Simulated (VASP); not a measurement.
## A VASP 6.6.1 single-point calculation on BaF2

INCAR

```
GGA = PE
SIGMA = 0.02
LWAVE = .FALSE.
EDIFF = 1E-7
LREAL = .FALSE.
NELM = 91
ISIF = 2
IBRION = -1
NSW = 0
NBANDS = 19
ISMEAR = -1
NELMIN = 8
PREC = Accurate
ENCUT = 520
LCHARG = .FALSE.
LASPH = .TRUE.
```

KPOINTS

```
KPOINTS created by Atomic Simulation Environment
0
Gamma
8 8 8
0 0 0
```

POSCAR

```
Ba F
 1.0000000000000000
    -0.0000000000000000    3.0971637717855955    3.0971637717855955
     3.0971637717855955    0.0000000000000000    3.0971637717855955
     3.0971637717855955    3.0971637717855955   -0.0000000000000000
 Ba  F
   1   2
Cartesian
  0.0000000000000000 -0.0000000000000000  0.0000000000000000
  1.5485818858927978  1.5485818858927978  1.5485818858927978
  4.6457456576783942  4.6457456576783942  4.6457456576783942
```

The recommended PBE PAW datasets give the neutral cell 24 valence electrons.

Command

```
mpirun -np 1 vasp_std
```

OSZICAR

```
N       E                     dE             d eps       ncg     rms          rms(c)
DAV:   1     0.147754218683E+03    0.14775E+03   -0.13193E+04  1102   0.118E+03
DAV:   2    -0.111977119080E+02   -0.15895E+03   -0.15412E+03  1346   0.261E+02
DAV:   3    -0.187474842041E+02   -0.75498E+01   -0.75186E+01  1406   0.583E+01
DAV:   4    -0.188703673399E+02   -0.12288E+00   -0.12273E+00  1314   0.719E+00
DAV:   5    -0.188734037936E+02   -0.30365E-02   -0.30363E-02  1345   0.908E-01    0.858E+00
DAV:   6    -0.170849627042E+02    0.17884E+01   -0.75614E+00  1153   0.213E+01    0.424E+00
DAV:   7    -0.170790273570E+02    0.59353E-02   -0.28042E-01  1209   0.404E+00    0.221E+00
DAV:   8    -0.170969115966E+02   -0.17884E-01   -0.62862E-02  1125   0.264E+00    0.307E-01
DAV:   9    -0.171029809831E+02   -0.60694E-02   -0.11339E-02  1216   0.744E-01    0.137E-01
DAV:  10    -0.171059645827E+02   -0.29836E-02   -0.32003E-03  1153   0.370E-01    0.387E-02
DAV:  11    -0.171059548360E+02    0.97467E-05   -0.19089E-04  1277   0.108E-01    0.210E-02
DAV:  12    -0.171059750027E+02   -0.20167E-04   -0.51339E-05  1150   0.492E-02    0.326E-03
DAV:  13    -0.171059754428E+02   -0.44015E-06   -0.55826E-07  1259   0.603E-03    0.166E-03
DAV:  14    -0.171059760576E+02   -0.61478E-06   -0.31166E-07  1165   0.417E-03    0.399E-04
DAV:  15    -0.171059760605E+02   -0.28933E-08   -0.17303E-08   952   0.106E-03
   1 F= -.17105976E+02 E0= -.17105976E+02  d E =-.110253E-10
```

From OUTCAR

```
k-points           NKPTS =     29   k-points in BZ     NKDIM =     29   number of bands    NBANDS=     19

   NELECT =      24.0000    total number of electrons

   dimension x,y,z NGX =    36 NGY =   36 NGZ =   36
   dimension x,y,z NGXF=    72 NGYF=   72 NGZF=   72

  energy-cutoff  :      520.00
  volume of cell :       59.42
      direct lattice vectors                 reciprocal lattice vectors
     0.000000000  3.097163772  3.097163772    -0.161438024  0.161438024  0.161438024
     3.097163772  0.000000000  3.097163772     0.161438024 -0.161438024  0.161438024
     3.097163772  3.097163772  0.000000000     0.161438024  0.161438024 -0.161438024

 k-points in reciprocal lattice and weights: KPOINTS created by Atomic Simulation Env
   0.00000000  0.00000000  0.00000000       0.002
   0.12500000  0.00000000  0.00000000       0.016
   0.25000000  0.00000000  0.00000000       0.016
   0.37500000  0.00000000  0.00000000       0.016
   0.50000000  0.00000000  0.00000000       0.008
   0.12500000  0.12500000  0.00000000       0.012
   0.25000000  0.12500000  0.00000000       0.047
   0.37500000  0.12500000  0.00000000       0.047
   ...

 E-fermi :  -1.6041

 k-point     1 :       0.0000    0.0000    0.0000
  band No.  band energies     occupation
      1     -25.1528      2.00000
      2     -20.9969      2.00000
      3     -20.9440      2.00000
      4      -9.9850      2.00000
      5      -9.9850      2.00000
      6      -9.9850      2.00000
      7      -3.5628      2.00000
      8      -3.5628      2.00000
      9      -3.5628      2.00000
     10      -2.1380      2.00000
     11      -2.1379      2.00000
     12      -2.1379      2.00000
     13       4.7149      0.00000
     14       7.1300      0.00000
     15       7.1300      0.00000
     16       9.3487      0.00000
     17       9.3487      0.00000
     18       9.3487      0.00000
     19      13.4029      0.00000

 k-point     2 :       0.1250    0.0000    0.0000
  band No.  band energies     occupation
      1     -25.1230      2.00000
      2     -21.0114      2.00000
      3     -20.9810      2.00000
      4     -10.0135      2.00000
      5     -10.0095      2.00000
      6     -10.0095      2.00000
      7      -3.4960      2.00000
      8      -3.4960      2.00000
      9      -3.3975      2.00000
     10      -2.2485      2.00000
     11      -2.1600      2.00000
     12      -2.1600      2.00000
     13       5.0682      0.00000
     14       7.1206      0.00000
     15       7.1206      0.00000
     16       9.1604      0.00000
     17       9.3624      0.00000
     18       9.3624      0.00000
     19      12.7335      0.00000

 k-point     3 :       0.2500    0.0000    0.0000
  band No.  band energies     occupation
      1     -25.0485      2.00000
      2     -21.0911      2.00000
      3     -21.0314      2.00000
      4     -10.0752      2.00000
      5     -10.0671      2.00000
      6     -10.0671      2.00000
      7      -3.3425      2.00000
      8      -3.3425      2.00000
      9      -2.9968      2.00000
     10      -2.4746      2.00000
     11      -2.2030      2.00000
     12      -2.2030      2.00000
     13       5.8796      0.00000
     14       7.1113      0.00000
     15       7.1113      0.00000
     16       8.7419      0.00000
     17       9.4119      0.00000
     18       9.4119      0.00000
     19      11.7201      0.00000

 ...

  Total        0.9418528      0.9418528      0.9418528      0.0000000      0.0000000      0.0000000
  in kB       25.3963373     25.3963373     25.3963373      0.0000000      0.0000000      0.0000000
  external PRESSURE =      25.3963373 kB  Pullay stress =       0.0000000 kB

 POSITION                                       TOTAL-FORCE (eV/Angst)
 -----------------------------------------------------------------------------------
      0.00000      0.00000      0.00000         0.000000      0.000000      0.000000
      1.54858      1.54858      1.54858        -0.000000     -0.000000     -0.000000
      4.64575      4.64575      4.64575         0.000000      0.000000      0.000000
 -----------------------------------------------------------------------------------
    total drift:                                0.000000      0.000000      0.000000

  FREE ENERGIE OF THE ION-ELECTRON SYSTEM (eV)
  ---------------------------------------------------
  free  energy   TOTEN  =       -17.1059760605 eV

  energy  without entropy=      -17.1059760605  energy(sigma->0) =      -17.10597606
```

It converged. Results: gap between bands v and c on the k mesh 6.77 eV; least direct gap on the k mesh 6.85 eV; pressure 2.5 GPa. Band v is the last that the valence electrons fill when counted band by band, and c is the next.

On sound settings PBE gives a gap of 6.77 eV on its mesh and a pressure of 2.5 GPa for the intended cell.

The run took about 36 s on one core of a shared host (Intel Xeon Platinum 8488C) and held 0.2 GiB at most.
